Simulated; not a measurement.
An input:

```yaml
crystal:
  lattice:
    - [0.0, 3.8081113733, 3.8081113733]
    - [3.8081113733, 0.0, 3.8081113733]
    - [3.8081113733, 3.8081113733, 0.0]
  atoms:
    - { symbol: Cs, position: [0.0, 0.0, 0.0] }
hamiltonian:
  xc: pbesol
  pseudopotentials:
    kind: paw
    paw:
      Cs: "pseudopotentials/Cs.paw"
basis:
  ecutwfc: 420
  fft_grid_basis: typed
kpoints:
  mp_grid: { grid: [12, 12, 12], shift: [0, 0, 0] }
magnetization:
  spin_polarized: false
scf:
  occupations: { method: fermi_dirac, width: 0.1 }
output:
  write_density: true
  write_potential: true
  elf: true
  volumetric_format: npy
```

Output

```
Warning: the record states the generating functional pbe (its physics header spells it `PBE`), which answers neither for hamiltonian.xc's functional nor for the pbesol family's — results may be inconsistent (PPs are generated against a specific XC)
Engine: dft, x86_64-unknown-linux-gnu
Pseudopotentials: kind: paw
Pseudopotential: Cs, paw, valence charge 9, recommended cutoff 420 eV (normal) 
Functional definition: PBEsol
  exchange = pbesol_x
  correlation = pbesol_c
Crystal: 1 atoms, lattice volume = 110.448 Å³
Basis set: ecut = 420 eV, 2109 PW (Γ)
Bands: 9, of which v1, the nominal top of the filled ones, is band 5 counted from 1 (4 counted from 0)
Symmetry: 48 space group operations
Space group: Fm-3m (ITA 225), of the structure as read, at distance tolerance 4.8e-5 Å
k-points: 72 of 1728
Non-local potential: Cs, projectors of the file, l = 0: 3, l = 1: 2, l = 2: 2, l = 3: 2
PAW form: soft (Blöchl's): semilocal exchange-correlation on the pseudo side does not see the compensation charge
PAW frozen core: Cs, regenerated for the run's functional, and the local potential with it (the file was generated under x = pbe(κ = 0.804, μ = 0.2195149727645171), c = pbe(β = 0.06672455060314922))
PAW one-centre angular grid: Cs, 194 points (default); XC on 64 Gauss nodes
Initial density: superposition of atomic densities (neutral atoms: chi_scale 0, normalization atom), corrected by the library's trained network
Initial wavefunctions: pseudopotential atomic-orbital guess
Functional: x = pbesol(κ = 0.804, μ = 0.12345679012345678), c = pbesol(β = 0.046)
SCF iter   1: F=—  HF=-5585.814714 eV  |F-HF|=—  |Δ(HF+E_count)|=         —  Δρ=4.59e-4  dr2=1.21e-4  ethr=1.77e-3  ⟨swp⟩=6.0  Hψ=5324  notcnv=0
SCF iter   2: F=—  HF=-5585.815106 eV  |F-HF|=—  |Δ(HF+E_count)|=   3.92e-4  Δρ=2.88e-4  dr2=4.71e-5  ethr=1.35e-6  ⟨swp⟩=2.5  Hψ=1620  notcnv=0
SCF iter   3: F=—  HF=-5585.815196 eV  |F-HF|=—  |Δ(HF+E_count)|=   9.02e-5  Δρ=5.52e-5  dr2=3.94e-6  ethr=5.23e-7  ⟨swp⟩=2.0  Hψ=981  notcnv=0
SCF iter   4: F=—  HF=-5585.815197 eV  |F-HF|=—  |Δ(HF+E_count)|=   6.02e-7  Δρ=2.05e-5  dr2=1.24e-6  ethr=4.38e-8  ⟨swp⟩=3.0  Hψ=979  notcnv=0
SCF iter   5: F=—  HF=-5585.815198 eV  |F-HF|=—  |Δ(HF+E_count)|=   8.35e-7  Δρ=7.69e-6  dr2=2.16e-7  ethr=1.37e-8  ⟨swp⟩=1.7  Hψ=697  notcnv=0
SCF iter   6: F=-5585.815198 eV  HF=-5585.815198 eV  |F-HF|=4.62e-9  |Δ(HF+E_count)|=   1.03e-7  Δρ=3.88e-6  dr2=2.09e-8  ethr=1.11e-9  ⟨swp⟩=3.0  Hψ=2138  notcnv=0
SCF 1 converged in 6 iterations: F = -5585.815198 eV  dr2 = 2.09e-8
SCF converged after 6 iterations
Free energy (F): -5585.815198 eV
Harris-Foulkes:  -5585.815198 eV  (|F-HF|=4.62e-9)
Internal energy: -5585.774883 eV  (E = F + TS)
E sigma→0 (E₀):  -5585.795040 eV
Entropy (-TS):   -0.040315 eV (-40.315 meV/atom)
Fermi energy:    2.310731 eV
--- Per-component energies (eV) ---
  E_band       = -90.914240
  E_kinetic    = 140.954776
  E_local      = -387.409699  (includes V_loc(G=0)·N_el)
  E_nonlocal   = 31.291282
  E_hartree    = 135.175089
  E_xc         = -171.282469
  E_vxc        = -124.249127  (∫ρ·V_xc dr)
  E_paw        = -4983.578228  (= ΣΔE_a)
  E_vpaw       = -21.849135  (= ΣTr[D̂ρ^β])
  E_aug_tail   = -0.000001  (compensation charges beyond the density's cutoff)
  E_ewald      = -351.069791
  E_core_change = 0.144160  (= ΣΔE_core)
  E_smearing   = -0.040315  (= −TS)
  E_closure    = -0.000000  (closes the sum)
  Σ components = -5585.815198   (vs F -5585.815198, Δ=0.00e0)
--- Band table (eV; the first three rows and the last of 72) ---
  k-point 0: bands = ["-21.5016", "-8.2121", "-8.2121", "-8.2121", "0.5940", "4.7992", "4.7992", "4.7992", "5.9360"]
  k-point 1: bands = ["-21.5011", "-8.2231", "-8.2136", "-8.2136", "0.6699", "4.6482", "4.8350", "4.8350", "5.8619"]
  k-point 2: bands = ["-21.4997", "-8.2527", "-8.2175", "-8.2175", "0.8899", "4.3177", "4.9016", "4.9016", "5.7542"]
  k-point 71: bands = ["-21.4917", "-8.3149", "-8.3149", "-8.2709", "3.0668", "3.5444", "3.5444", "4.4480", "6.8556"]
```

Command:

```sh
dft run input.yaml --threads 2 --pin off --max-ram 5120MiB --backend cpu --events-out ev --progress --plain --runs-dir out
```

On 2 threads of Intel(R) Xeon(R) 6975P-C (Granite Rapids) (shared host) this took about 1.2 s of wall time and 2.2 s of CPU time.
